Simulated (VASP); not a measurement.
# Si: density of states

Si, Fd-3m (no. 227), 2 atoms in the cell. RPBE; PAW potentials Si (PBE set).

What the run is for: density of states.

## Input

INCAR.step1:
```
SYSTEM = Si
GGA      = RP             ! functional
ISMEAR   = 0              ! smearing method
SIGMA    = 0.03           ! smearing width, eV
LWAVE    = .FALSE.        ! write WAVECAR
LCHARG   = .TRUE.         ! write CHGCAR
NBANDS   = 20             ! bands
PREC     = Accurate       ! precision mode
LASPH    = .TRUE.         ! aspherical terms in the spheres
LREAL    = .FALSE.        ! projectors in reciprocal space
ALGO     = Normal         ! electronic algorithm
EDIFF    = 1E-6           ! SCF threshold, eV
NELM     = 120            ! most SCF steps
GGA_COMPAT= .FALSE.      
ENCUT    = 490            ! plane-wave cutoff, eV
EFERMI   = MIDGAP        
```

INCAR.step2, as INCAR.step1 but for:
```
- ISMEAR = 0
- SIGMA = 0.03
- LCHARG = .TRUE.
+ ISMEAR = -5
+ LCHARG = .FALSE.
+ NEDOS = 4001
+ LORBIT = 11
+ EMIN = -7.8511
+ EMAX = 14.1489
+ ICHARG = 11
```

KPOINTS.step1:
```
k-points
0
Gamma
  7 7 7
```

KPOINTS.step2:
```
Automatic mesh
0
Gamma
  20 20 20
  0 0 0
```

POSCAR:
```
Si
1.0
    0.0000000000      2.7218511865      2.7218511865
    2.7218511865      0.0000000000      2.7218511865
    2.7218511865      2.7218511865      0.0000000000
Si
2
Direct
    0.5000000000      0.5000000000      0.5000000000
    0.7500000000      0.7500000000      0.7500000000
```

Commands (each step's output is kept before the next begins):
```
cat potpaw_PBE.64/Si/POTCAR > POTCAR
cp INCAR.step1 INCAR
cp KPOINTS.step1 KPOINTS
mpirun -np 1 vasp_std > vasp.out
cp INCAR.step2 INCAR
cp KPOINTS.step2 KPOINTS
mpirun -np 1 vasp_std > vasp.out
```

## Result

- Gap on the mesh (eV): 0.649
- Fermi level (eV): 6.152

VASP 6.6.1 took 35 s on 1 core (Intel Xeon 6975P-C (Granite Rapids)), a shared host.
